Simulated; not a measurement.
**Ca3GeN, settings compared**

The command:

```bash
dft run input.yaml --threads 1 --pin off --max-ram 2560MiB --backend cpu --events-out ev --progress --plain --runs-dir out
```

input.yaml:

```yaml
crystal:
  lattice:
    - [4.73096994, -0.0038821, -0.00268569]
    - [-0.0038821, 4.72732891, 0.00281619]
    - [-0.00268569, 0.00281619, 4.74778439]
  atoms:
    - { symbol: "N", position: [0.518446, 0.452707, 0.503045] }
    - { symbol: Ge, position: [0.967843, 0.005835, 0.016518] }
    - { symbol: Ca, position: [0.996528, 0.516006, 0.511944] }
    - { symbol: Ca, position: [0.493414, 0.020388, 0.535338] }
    - { symbol: Ca, position: [0.502811, 0.50881, 0.024712] }
kpoints:
  mp_grid: { grid: [4, 4, 4], shift: [0.5, 0.0, 0.5] }
magnetization:
  spin_polarized: false
scf:
  occupations: { method: fermi_dirac }
hamiltonian:
  pseudopotentials: { kind: paw }
  xc: r2scan
basis:
  ecutwfc: 500
output:
  forces: true
  stress: true
  eigenvalues: true
  write_density: true
  write_potential: true
  elf: true
  volumetric_format: npy
```

Origin of the cell: a known structure type with other elements, at an estimated volume, so it need not be a known compound.

The smearing width isn't typed, so it takes its default of 0.1 eV.

Output of this run (shortened):

```
Pseudopotentials: kind: paw
Pseudopotential: N, paw, valence charge 5, recommended cutoff 500 eV (meta_gga), N.paw
Pseudopotential: Ge, paw, valence charge 14, recommended cutoff 500 eV (meta_gga), Ge.paw
Pseudopotential: Ca, paw, valence charge 10, recommended cutoff 500 eV (meta_gga), Ca.paw
Functional definition: r2SCAN
  exchange = r2scan_x(k0 = k0, k1 = k1, a1 = a1)
  correlation = r2scan_c
Crystal: 5 atoms, lattice volume = 106.183 Å³
Basis set: ecut = 500 eV, 2721 PW (Γ), exchange–correlation on 144×144×144 points (64 copies of the dense FFT grid, shifted against one another)
Bands: 30, of which v1, the nominal top of the filled ones, is band 25 counted from 1 (24 counted from 0)
Symmetry: 1 space group operations
[… 11 lines left out …]
Initial density: superposition of atomic densities (neutral atoms: chi_scale 0, normalization atom), corrected by the library's trained network
Functional: x = r2scan, c = r2scan; τ floored in thin density (d = 2e-4 eV/Å³)
SCF iter   1: F=—  HF=-10156.420743 eV  Δρ=7.69e-3  dr2=9.00e-2  dr2_τ=1.08e-1
SCF iter   2: F=—  HF=-10156.624340 eV  Δρ=4.29e-3  dr2=3.06e-2  dr2_τ=6.19e-4  defer=22
SCF iter   3: F=—  HF=-10156.619056 eV  Δρ=1.83e-3  dr2=5.72e-3  dr2_τ=1.76e-4  defer=22
SCF iter   4: F=—  HF=-10156.618370 eV  Δρ=8.92e-4  dr2=1.22e-3  dr2_τ=2.05e-4  defer=22
SCF iter   5: F=—  HF=-10156.618166 eV  Δρ=3.25e-4  dr2=1.26e-4  dr2_τ=1.16e-5  defer=22
SCF iter   6: F=—  HF=-10156.618189 eV  Δρ=9.27e-5  dr2=1.22e-5  dr2_τ=5.75e-7  defer=22
SCF iter   7: F=—  HF=-10156.618192 eV  Δρ=4.13e-5  dr2=3.61e-6  dr2_τ=1.93e-7  defer=22
SCF iter   8: F=—  HF=-10156.618192 eV  Δρ=7.68e-6  dr2=1.02e-7  dr2_τ=6.09e-9  defer=22
SCF iter   9: F=-10156.618192 eV  HF=-10156.618192 eV  Δρ=3.56e-6  dr2=1.80e-8  dr2_τ=7.23e-10
SCF 1 converged in 9 iterations: F = -10156.618192 eV  dr2 = 1.80e-8
SCF converged after 9 iterations
Free energy (F): -10156.618192 eV
Harris-Foulkes:  -10156.618192 eV  (|F-HF|=1.67e-9)
Internal energy: -10156.497716 eV  (E = F + TS)
E sigma→0 (E₀):  -10156.557954 eV
Entropy (-TS):   -0.120476 eV (-24.095 meV/atom)
Fermi energy:    7.761993 eV
--- Per-component energies (eV) ---
  E_band       = -543.129750
  E_kinetic    = 1082.720412
  E_local      = -4685.491554  (includes V_loc(G=0)·N_el)
  E_nonlocal   = 654.265674
  E_hartree    = 1813.356520
  E_xc         = -541.430785
  E_vxc        = -737.572012  (∫ρ·V_xc dr)
  E_paw        = -4753.537620  (= ΣΔE_a)
  E_vpaw       = -527.519488  (= ΣTr[D̂ρ^β])
  E_aug_tail   = 0.000021  (compensation charges beyond the density's cutoff)
  E_vtau       = 43.755496  (kinetic-family band-sum trace: ∫τ·v_τ [+ j·A + Jᵃ·Aᵃ] dr)
  E_ewald      = -3724.603057
  E_core_change = -1.777326  (= ΣΔE_core)
  E_smearing   = -0.120476  (= −TS)
  Σ components = -10156.618192   (vs F -10156.618192, Δ=0.00e0)
--- Forces (eV/Å), atoms counted from 1 ---
  atom   1  N     -0.588698     2.612590     0.428509
  atom   2  Ge     0.450489    -0.080831     0.042169
  atom   3  Ca     0.303697    -0.225078     0.052640
  atom   4  Ca    -0.078935    -2.155535    -0.139894
  atom   5  Ca    -0.086595    -0.151110    -0.383444
  max |Σ_I F_I| component: 4.20e-5 eV/Å
--- Stress (GPa, compression-positive) ---
        2.739765       0.529324       0.324000
        0.529324       6.999099      -0.473886
        0.324000      -0.473886       2.453233
  P = ⅓ Tr σ = 4.0640 GPa (40.640 kbar)
```

The same input was run again with these changes:

1. `scf.eigensolver.kind` default → davidson; `basis.precision` default → f64
2. `scf.mixing.preconditioner` default → kerker_dos; `scf.n_extra_bands` default → 2
3. `crystal.symmetry` default → { detect: false }
4. `scf.occupations` { method: fermi_dirac } → { method: fixed }; `scf.max_iter` default → 50

```tsv
run	end	SCF iterations	P (GPa)	max force component (eV/Å)	moment (μB)	ΔE(σ→0) (meV/atom)
base	converged	9	4.06	2.613	–	0
1	converged	9	4.06	2.613	–	0.00
2	converged	9	4.06	2.613	–	0.00
3	converged	9	4.06	2.613	–	0.00
4	input refused	0	–	–	–	–
```

Energies are compared only where functional, datasets, charge and starting cell are the same.

Caveats of the base run: no moments, though an odd count or open d shells may carry them; the k mesh is coarse if the cell is a metal.

The base run ran for 17 s on 1 thread of Intel(R) Xeon(R) Platinum 8559C (Emerald Rapids), on a shared host, peak memory 0.6 GiB, from the program's own first density.
